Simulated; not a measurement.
Structure search for Sc2GaAs3

All numbers below come from DFT PBE, scalar-relativistic, plane waves, PAW. All cells share a 420 eV cutoff and Γ-centred k meshes spaced at most about 0.3 Å⁻¹ (about 0.25 or finer for metals, 2π included). Cells run with spin keep no moment; the others have no spin polarisation.

The zero of energy is the elements' standard structures at the same level; no fitted shifts are applied.

All energies are static (0 K, no zero-point motion). The comparison covers the computed candidates alone. For metals, differences of a few meV/atom aren't resolved. No dispersion correction is applied, so the spacing and binding between layers, chains or molecules are poorly described (P4mm), and this can change margins and order among such cells. The reference form of As is held partly by dispersion forces, which this level lacks.

Invented guesses were relaxed alike, and ends that match in structure were merged. ΔE counts from the first row. Coordination counts As atoms around Ga and Sc (those within 1.25 times the shortest such distance or 1.15 times the sum of covalent radii, 1.27 where that leaves under three; a plus sign parts nearer from farther groups; the shortest distance is added where it exceeds 1.18 times the sum of covalent radii; a slash parts the counts of unlike sites). The ends were matched against large subsets of the Crystallography Open Database and the Materials Project, so a missing match doesn't prove that a structure is unreported.

```tsv
#	reached from	type and space group	atoms	Å³/atom	coordination	ΔE (meV/atom)	gap on mesh (eV)	in databases
1	a cell proposed by chemical analogy	I4/mmm (No. 139)	6	20.8	Sc 6, Ga 6	0	0.00	no match
2	a cell proposed by chemical analogy	P-3m1 (No. 164)	6	20.4	Sc 6, Ga 6	43	0.00	no match
3	a cell proposed by chemical analogy	Immm (No. 71)	6	20.7	Sc 6, Ga 6	62	0.00	no match
4	a cell proposed by chemical analogy	C2/m (No. 12)	12	20.7	Sc 6, Ga 6	79	0.00	no match
5	MnAl2Cr3 type (P4mm)	P4mm (No. 99)	6	24.1	Sc 5/6, Ga 5	93	0.00	no match
6	Ti2AlSi3 type (Amm2)	Amm2 (No. 38)	6	18.8	Sc 6+2/8, Ga 4+2	93	0.00	no match
7	LaAl3Pd2 type (P6/mmm)	P6/mmm (No. 191)	6	22.0	Sc 6, Ga 12 from 3.7 Å	243	0.00	no match
8	random cell	P-6m2 (No. 187)	6	23.7	Sc 1+6, Ga 3	488	0.00	no match
9	Er2GeRh3 type (R-3m)	R-3m (No. 166)	6	20.6	Sc 3, Ga 6	591	0.00	no match
10	random cell	P-6m2 (No. 187)	6	26.7	Sc 2/8 from 3.6 Å, Ga 9 from 2.9 Å	1479	0.00	no match
```

The lowest: Space group I4/mmm (No. 139), tetragonal, a = 3.821 Å, c = 17.062 Å. Sc is surrounded by 6 As at 2.70–2.88 Å; Ga has 4 As at 2.70 Å and 2 As at 2.87 Å; As on a site of symmetry 4mm has 5 Sc at 2.70–2.79 Å and 1 Ga at 2.87 Å; As on a site of symmetry 4/mmm has 4 Ga at 2.70 Å and 2 Sc at 2.88 Å. Its energy over the elements is −0.85 eV/atom. Whether it is stable depends on the other phases of the system, which aren't compared here. An observed structure of this formula, if there is one, may be missing.

```cif
data_structure
_symmetry_space_group_name_H-M 'I4/mmm'
_symmetry_Int_Tables_number 139
_cell_length_a 3.8215
_cell_length_b 3.8215
_cell_length_c 17.0615
_cell_angle_alpha 90.000
_cell_angle_beta 90.000
_cell_angle_gamma 90.000
_cell_volume 249.16
loop_
_atom_site_label
_atom_site_type_symbol
_atom_site_symmetry_multiplicity
_atom_site_Wyckoff_symbol
_atom_site_fract_x
_atom_site_fract_y
_atom_site_fract_z
_atom_site_occupancy
Sc1 Sc 4 e 0.50000 0.50000 0.16856 1
Ga1 Ga 2 a 0.00000 0.00000 0.00000 1
As1 As 4 e 0.50000 0.50000 0.33189 1
As2 As 2 b 0.50000 0.50000 0.00000 1
```

The second: Space group P-3m1 (No. 164), trigonal, a = 3.839 Å, c = 9.613 Å. Sc is surrounded by 6 As at 2.73–2.78 Å; Ga has 6 As at 2.70 Å; As on a site of symmetry -3m is surrounded by 6 Sc at 2.73 Å; As on a site of symmetry 3m is surrounded by 3 Ga at 2.70 Å and 3 Sc at 2.78 Å. Counting As atoms around Ga and Sc, the first and the second both have Sc 6, Ga 6. Cells relaxed within their symmetry can be saddle points.

```
CELL_PARAMETERS angstrom
3.83885 0.00000 0.00000
-1.91943 3.32454 0.00000
0.00000 0.00000 9.61261
ATOMIC_POSITIONS crystal
Sc 0.66667 0.33333 0.66549
Sc 0.33333 0.66667 0.33451
Ga 0.00000 0.00000 0.00000
As 0.00000 0.00000 0.50000
As 0.66667 0.33333 0.16012
As 0.33333 0.66667 0.83988
```

Some structure types and database cells were kept out of the candidates from the start, so a known form may be missing.
